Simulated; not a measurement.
# Two states of Mn3SnN

```
Sn Mn N
1.0
     4.04705    0.01517   -0.03263
     0.01517    4.09324    0.01296
    -0.03263    0.01296    3.99469
Sn Mn N
1 3 1
Cartesian
  0.1968 0.0952 0.0249
  3.9486 2.1873 2.3068
  2.0862 0.0368 1.8324
  1.9517 1.8684 0.0380
  1.7840 2.1988 2.2177
```

Single point with PBEsol, with on-site exact exchange 0.23 on Mn d (all-electron-ortho-atomic projectors). Cutoff 420 eV, PAW datasets, 5×5×5 (shifted by 0, 0.5, 0.5 steps) k mesh, fermi-dirac filling (width 0.1 eV).

State A: Mn2 up, Mn3 down, Mn4 down (collinear spin). State B: Mn2 up, Mn3 up, Mn4 down (collinear spin).

Task: Which state is lower, and how do they differ?

Result: State B is lower by 3.2 meV an atom at zero smearing. So small a gap isn't resolved on this mesh where a state is a metal.

```
state  free energy (meV/atom)  largest moment in a small sphere (μB)  net moment (μB/cell)  gap on mesh (eV)  pressure (GPa)  largest force (eV/Å)
    A                     3.0                                   3.53                  4.16             metal            26.0                  3.37
    B                     0.0                                   3.55                  4.25             metal            26.7                  3.30
```

Origin: a strained cell with displaced atoms, so it need not be a known compound. Caveats: another magnetic order, which this cell may not hold, can open a gap; the k mesh is coarse if the cell is a metal; atoms or cell far from equilibrium.

Two timed runs behind this (inputs of 5 atoms) took 58 s of wall time each, on one thread (processor not recorded). The program was a development build.
